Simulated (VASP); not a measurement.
## ZnSe: relaxation of the atoms with PBEsol

ZnSe:

```xyz
2
Lattice="0.0469 2.8495 2.8495 2.8495 0.0469 2.8495 2.8495 2.8495 0.0469" Properties=species:S:1:pos:R:3 pbc="T T T"
Zn    0.0000    0.0000    0.0000
Se    1.4365    1.4365    1.4365
```

The cell was built by a generator and isn't the measured one.

The cell isn't the ideal one: strained cell.

* Program: VASP 6.6.1
* Task: relaxation of the atoms
* Functional: PBEsol
* Potentials or basis: VASP PAW PBE potentials, release 64 (Zn, Se)
* Cutoff: 520 eV
* k mesh: 9 × 9 × 9
* Occupations: gaussian, width 0.02 eV
* Spin: no spin polarisation
* Dipole correction: no
* Further INCAR settings: ALGO = Fast; EDIFF = 1e-06; IBRION = 2; EDIFFG = -0.002; NSW = 60

```yaml
Energy_gained_by_relaxing: 1.0 meV/atom
Ionic_steps: 4
Pressure_after_relaxing: -0.4 GPa
Band_gap_on_the_k_mesh: 1.14 eV, direct
```

Stress tensor (GPa, compression positive):
```
-0.35 -0.67 -0.67
-0.67 -0.35 -0.67
-0.67 -0.67 -0.35
```

Step by step:
| step | energy change (eV) | largest force (eV/Å) | pressure (GPa) |
| --- | --- | --- | --- |
| 1 | 0.0000 | 0.1423 | -0.17 |
| 2 | -0.0015 | 0.0718 | -0.33 |
| 3 | -0.0020 | 0.0070 | -0.35 |
| 4 | -0.0020 | 0.0001 | -0.35 |

Final structure:
```
CELL_PARAMETERS angstrom
0.04694 2.84946 2.84946
2.84946 0.04694 2.84946
2.84946 2.84946 0.04694
ATOMIC_POSITIONS crystal
Zn 0.00137 0.00137 0.00137
Se 0.24863 0.24863 0.24863
```

Levels at points of the mesh, in eV from the valence-band top:
```csv
k point,band 6,band 7,band 8,band 9,band 10,band 11,band 12,band 13
"(0.00, 0.00, 0.00)",-6.26,-0.15,0.00,0.00,1.14,5.50,5.78,5.78
```

It took 45 s on 1 thread of Intel(R) Xeon(R) 6975P-C (Granite Rapids), with other jobs on the host, peak memory 0.21 GiB.

Caveat: the PAW data sets were made with another functional, which shifts forces and pressure a little.
